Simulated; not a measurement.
**Calculated with an electronic-structure code: VClO, settings compared**

The command:

```bash
dft run input.yaml --threads 1 --pin off --max-ram 2560MiB --backend cpu --events-out ev --progress --plain --runs-dir out
```

Input:

```yaml
crystal:
  lattice:
    - [3.771875, -0.055516, 0.011848]
    - [-0.048466, 3.300938, -0.023814]
    - [0.024792, -0.057082, 8.012276]
  atoms:
    - { symbol: V, position: [0.026103, 0.479448, 0.126371], spin: 1.9 }
    - { symbol: V, position: [0.487294, 0.980292, 0.894362], spin: 1.7 }
    - { symbol: Cl, position: [0.9803, 0.047292, 0.32737] }
    - { symbol: Cl, position: [0.471966, 0.511051, 0.688614] }
    - { symbol: O, position: [0.989099, 0.008111, 0.937091] }
    - { symbol: O, position: [0.526161, 0.475255, 0.055372] }
kpoints:
  mp_grid: { grid: [5, 6, 3], shift: [0.5, 0.0, 0.0] }
magnetization:
  spin_polarized: true
scf:
  occupations: { method: fermi_dirac }
hamiltonian:
  pseudopotentials: { kind: paw }
  xc: pbe
  hubbard:
    projectors: all-electron-ortho-atomic
    sites: [{ species: V, l: d, u_eff: 1.07 }]
total_charge: -1
basis:
  ecutwfc: 420
output:
  forces: true
  stress: true
  eigenvalues: true
  write_density: true
  write_potential: true
  elf: true
  volumetric_format: npy
```

Origin of the cell: a strained cell with displaced atoms, so it need not be a known compound.

The smearing width isn't typed, so it takes its default of 0.1 eV.

Output of this run (shortened):

```
V: projections on atomic orbitals take those of the free atom [Ne] 3s2 3p6 3d3 4s2, of charge +0.00 (hamiltonian.pseudopotentials.projection_atoms); the dataset's partial waves leave at most […]
Cl: projections on atomic orbitals take those of the free atom [Ne] 3s2 3p5, of charge +0.00 (hamiltonian.pseudopotentials.projection_atoms); the dataset's partial waves leave at most 2.1e-7 […]
O: projections on atomic orbitals take those of the free atom [He] 2s2 2p4, of charge +0.00 (hamiltonian.pseudopotentials.projection_atoms); the dataset's partial waves leave at most 1.9e-8 o […]
Pseudopotentials: kind: paw
Pseudopotential: V, paw, valence charge 13, recommended cutoff 420 eV (normal), V.paw
Pseudopotential: Cl, paw, valence charge 7, recommended cutoff 420 eV (normal), Cl.paw
Pseudopotential: O, paw, valence charge 6, recommended cutoff 420 eV (normal), O.paw
Functional definition: PBE
  exchange = pbe_x(kappa = kappa, mu = beta*pi^2/3)
  correlation = pbe_c(beta = beta)
Crystal: 6 atoms, lattice volume = 99.731 Å³
Basis set: ecut = 420 eV, 1977 PW (Γ), exchange–correlation on 54×48×108 points (8 copies of the dense FFT grid, shifted against one another)
[… 12 lines left out …]
Initial density: superposition of atomic densities (chi_scale 0.1, normalization cell, long waves kept (reshape's long-wave potential 0.55 eV rms))
Starting moments: Σ|m| = 3.6 μB on 2 of 6 sites
Functional: x = pbe(κ = 0.804, μ = 0.219515), c = pbe(β = 0.066725)
SCF iter   1: F=—  HF=-9114.969786 eV  Δρ=6.89e-2  dr2=1.36e1  dr2_m=8.46e-1  M=4.843 μB ∫|m|=5.017 μB
SCF iter   2: F=—  HF=-9114.519251 eV  Δρ=3.98e-2  dr2=4.48e0  dr2_m=3.44e-1  M=5.000 μB ∫|m|=5.186 μB
SCF iter   3: F=—  HF=-9114.628926 eV  Δρ=2.09e-2  dr2=2.48e0  dr2_m=3.77e-2  M=5.000 μB ∫|m|=5.193 μB
SCF iter   4: F=—  HF=-9114.595943 eV  Δρ=1.05e-2  dr2=8.48e-1  dr2_m=2.43e-2  M=5.000 μB ∫|m|=5.190 μB  defer=21
SCF iter   5: F=—  HF=-9114.555681 eV  Δρ=1.14e-2  dr2=2.86e-1  dr2_m=4.27e-2  M=5.000 μB ∫|m|=5.173 μB  defer=24
[… 9 lines left out …]
SCF iter  15: F=—  HF=-9114.621227 eV  Δρ=7.62e-5  dr2=1.17e-5  dr2_m=9.03e-7  M=5.000 μB ∫|m|=5.181 μB  defer=42
SCF iter  16: F=—  HF=-9114.621228 eV  Δρ=4.56e-5  dr2=5.09e-6  dr2_m=9.74e-8  M=5.000 μB ∫|m|=5.181 μB  defer=42
SCF iter  17: F=—  HF=-9114.621227 eV  Δρ=1.32e-5  dr2=2.46e-7  dr2_m=2.88e-8  M=5.000 μB ∫|m|=5.181 μB  defer=42
SCF iter  18: F=—  HF=-9114.621227 eV  Δρ=1.72e-5  dr2=5.32e-7  dr2_m=6.07e-8  M=5.000 μB ∫|m|=5.181 μB
SCF iter  19: F=-9114.621227 eV  HF=-9114.621227 eV  Δρ=2.40e-6  dr2=8.70e-9  dr2_m=1.33e-9  M=5.000 μB ∫|m|=5.181 μB
SCF 1 converged in 19 iterations: F = -9114.621227 eV  dr2 = 8.70e-9
SCF converged after 19 iterations
Magnetization: 5.0000 μB (29.0000 up, 24.0000 down)
Absolute magnetization: 5.1812 μB (∫|ρ↑−ρ↓|, with the PAW one-centre terms)
Spin contamination: 0.0345 ħ² per cell (⟨S²⟩ above its minimum at these occupations)
Per-site moments (μB) at R_I (Å): [(1.859377, 0.811474), (1.683099, 0.789015), (0.013985, 0.894959), (0.017374, 0.926374), (-0.029615, 0.789015), (0.005016, 0.811474)]
Free energy (F): -9114.621227 eV
Harris-Foulkes:  -9114.621227 eV  (|F-HF|=1.86e-9)
Internal energy: -9114.543810 eV  (E = F + TS)
E sigma→0 (E₀):  -9114.582519 eV
Entropy (-TS):   -0.077417 eV (-12.903 meV/atom)
Fermi energy:    8.539422 eV
--- Per-component energies (eV) ---
  E_band       = -548.894495
  E_kinetic    = 1364.743574
  E_local      = -6648.403373  (includes V_loc(G=0)·N_el)
  E_nonlocal   = 74.106608
  E_hartree    = 2954.076396
  E_xc         = -631.301888
  E_vxc        = -774.269870  (∫ρ·V_xc dr)
  E_hubbard    = 1.321837  (on-site DFT+U / exact-exchange correction)
  E_vhub       = -1.281125  (the Hubbard potential's part of the band-sum identity)
  E_paw        = -3868.884209  (= ΣΔE_a)
  E_vpaw       = -471.950238  (= ΣTr[D̂ρ^β])
  E_aug_tail   = 0.005715  (compensation charges beyond the density's cutoff)
  E_ewald      = -2360.208470
  E_smearing   = -0.077417  (= −TS)
[… 6 lines left out …]
  atom   3  Cl     0.039313    -1.636014     1.772716
  atom   4  Cl     0.051164    -0.950753    -1.539198
  atom   5  O      0.629766    -0.169077     0.529540
  atom   6  O     -0.685220     0.606945     0.169607
  max |Σ_I F_I| component: 7.50e-5 eV/Å
--- Stress (GPa, compression-positive) ---
        6.807534       0.911246      -2.199877
        0.911238       6.092070      -0.583349
       -2.199881      -0.583353       5.857397
  P = ⅓ Tr σ = 6.2523 GPa (62.523 kbar)
Occupation matrices written to <dir>
```

The same input was run again with these changes:

1. `kpoints.mp_grid.grid` [5, 6, 3] → [4, 5, 2]
2. `accuracy` default → medium; `scf.convergence.dr2_threshold` default → 1.0e-09
3. `scf.lower_state_search` default → light
4. `scf.initial_density.chi_scale` default → 0.3

```
 run        end  SCF iterations  P (GPa)  max force component (eV/Å)  moment (μB)  ΔE(σ→0) (meV/atom)
base  converged              19        –                       2.228         5.00                   0
   1  converged              19        –                       2.208         5.00               -1.15
   2  converged              22        –                       2.228         5.00                0.00
   3  converged              19        –                       2.228         5.00                0.00
   4  converged              22        –                       2.228         5.00                0.00
```

Energies are compared only where functional, datasets, charge and starting cell are the same.

Caveats of the base run: charged cell with a uniform background, whose pressure depends on convention; one start, so the magnetic state may not be the lowest; the k mesh is coarse if the cell is a metal.

The base run took 24 s on 1 thread of AMD EPYC 9R45 96-Core Processor (Zen 5), with other jobs on the host, peak memory 0.62 GiB, from the program's own first density.
